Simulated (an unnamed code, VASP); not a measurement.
## WSe2 in VASP and in the unnamed code

```
W Se
1.0
     3.31442    0.00000    0.00000
    -1.65721    2.87037    0.00000
     0.00000    0.00000   31.23778
W Se
1 2
Cartesian
  0.0000 1.9136 9.0000
  1.6572 0.9568 10.6609
  1.6572 0.9568 7.3391
```

Alike in both runs: task single point; functional PBE; k mesh 12 × 12 × 1; no spin polarisation.

|  | VASP | unnamed code |
| --- | --- | --- |
| version | VASP 6.6.1 | unnamed code |
| potentials or method | VASP PAW PBE potentials, release 64 (W_sv, Se) | plane waves, PAW |
| plane-wave cutoff (eV) | 520 | 420 |
| occupations | gaussian, width 0.01 eV | fixed |
| valence electrons in the cell | 26 | 46 |

The unnamed code gave:

| Property | Result |
| --- | --- |
| gap on the k mesh at the Fermi level (eV) | 1.53 |
| rms of the force components (eV/Å) | 0.160 |

Problem. Estimate VASP's values.

Solution. gap on the k mesh at the Fermi level (eV): 1.53; rms of the force components (eV/Å): 0.182.

Atom by atom the forces differ by 0.022 eV/Å (rms over components). The two sets of potentials don't hold the same shells in valence.

Caveats: spin-orbit coupling is left out, which moves the levels of the heavy elements. Expect the measured gap to be larger: semilocal functionals such as PBE lack the derivative discontinuity.

Cost of the runs:

|  | VASP | unnamed code |
| --- | --- | --- |
| wall time | not given | 9.3 s |
| run on | 1 core | 2 threads |
| processor | Intel Xeon Platinum 8488C (Sapphire Rapids) | Intel Xeon Platinum 8175M (Skylake/Cascade Lake) |
| launch command | `mpirun -np 1 vasp_std > vasp.out` | `dft run input.yaml --threads 2 --pin off --max-ram 3686MiB --backend cpu --events-out ev --progress --plain --runs-dir out` |

Each time is that of a single run on a shared host, so it is rough. A run may also have computed things that aren't shown. The unnamed code was a development build. These times show the scale of the cost.
